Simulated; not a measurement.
Level of theory: DFT PBE, scalar-relativistic, plane waves, PAW. All cells share a 420 eV cutoff and Γ-centred k meshes spaced at most about 0.3 Å⁻¹ (about 0.25 or finer for metals, 2π included). No spin polarisation.

Each guess is relaxed in cell and atoms at zero pressure, on a coarse mesh first where it starts far from rest and then on a converged one. The steps can't lower the symmetry of the start, but it can rise. Energies are static (0 K, no zero-point motion).

Two unrelaxed guesses for SnBr₄Cl:

A.

Space group P4/mmm (No. 123). a = 5.020 Å, b = 5.020 Å, c = 7.246 Å, α = 90.00°, β = 90.00°, γ = 90.00°
```json
{"atom": "Sn", "site": "1c", "symmetry": "4/mmm", "x": "0.5000", "y": "0.5000", "z": "0.0000"}
{"atom": "Br", "site": "4i", "symmetry": "2mm.", "x": "0.5000", "y": "0.0000", "z": "0.2657"}
{"atom": "Cl", "site": "1b", "symmetry": "4/mmm", "x": "0.0000", "y": "0.0000", "z": "0.5000"}
```

B.

Space group P-6m2 (No. 187). a = 6.707 Å, b = 6.707 Å, c = 5.082 Å, α = 90.00°, β = 90.00°, γ = 120.00°
```
atom  site  symmetry       x       y       z
  Sn    1a      -6m2  0.0000  0.0000  0.0000
  Br    1c      -6m2  0.3333  0.6667  0.0000
  Br    3k       mm2  0.6642  0.8321  0.5000
  Cl    1e      -6m2  0.6667  0.3333  0.0000
```

Question: Do they relax into the same structure? If not, which is lower?

Answer: No. B ends lower, by 128 meV/atom. A: P4/mmm at 30.4 Å³/atom → P4/mmm at 32.7 Å³/atom; B: P-6m2 at 33.0 Å³/atom → P-6m2 at 40.7 Å³/atom. Counting Br or Sn atoms around Cl (for each partner element, those within 1.25 times its shortest distance or 1.15 times the sum of covalent radii, where it is the nearest in units of that sum or under 1.3; a plus sign parts groups by distance over the sum of covalent radii; the shortest distance is added where it exceeds 1.18 times the sum of covalent radii), the end of A has Cl 8 from 3.4 Å and the end of B has Cl 3+6 from 5.2 Å. End of A. Conventional cell: a = 4.797 Å, c = 8.520 Å. Sn is surrounded by 8 Br at 2.99 Å; Br has 2 Sn at 2.99 Å, 5 Br at 3.39–3.58 Å and 2 Cl at 3.44 Å; Cl has 8 Br at 3.44 Å (long against covalent radii, as for large ions). End of B. Conventional cell: a = 9.055 Å, c = 3.437 Å. Sn has 6 Br at 2.73 Å and 2 Sn at 3.44 Å; around Br on a site of symmetry -6m2 lie 8 Br at 3.44–3.55 Å (long against covalent radii, as for large ions); Cl is surrounded by 2 Cl at 3.44 Å (long against covalent radii, as for large ions); 1 more site not described.

Ends held by symmetry can be saddle points. Neither end is the lowest form computed: that has space group P4mm (No. 99) and lies 60 meV/atom below the better end. Weakly bound directions are ill-defined at this level, which has no dispersion term (P-6m2, P4/mmm), and this can change margins and order among such cells. In P-6m2, P4/mmm an odd number of electrons in the primitive cell allows no gap without spin; a larger cell or a magnetic state could open one. Some candidate types were left out of the draw beforehand, so a known form may be missing.
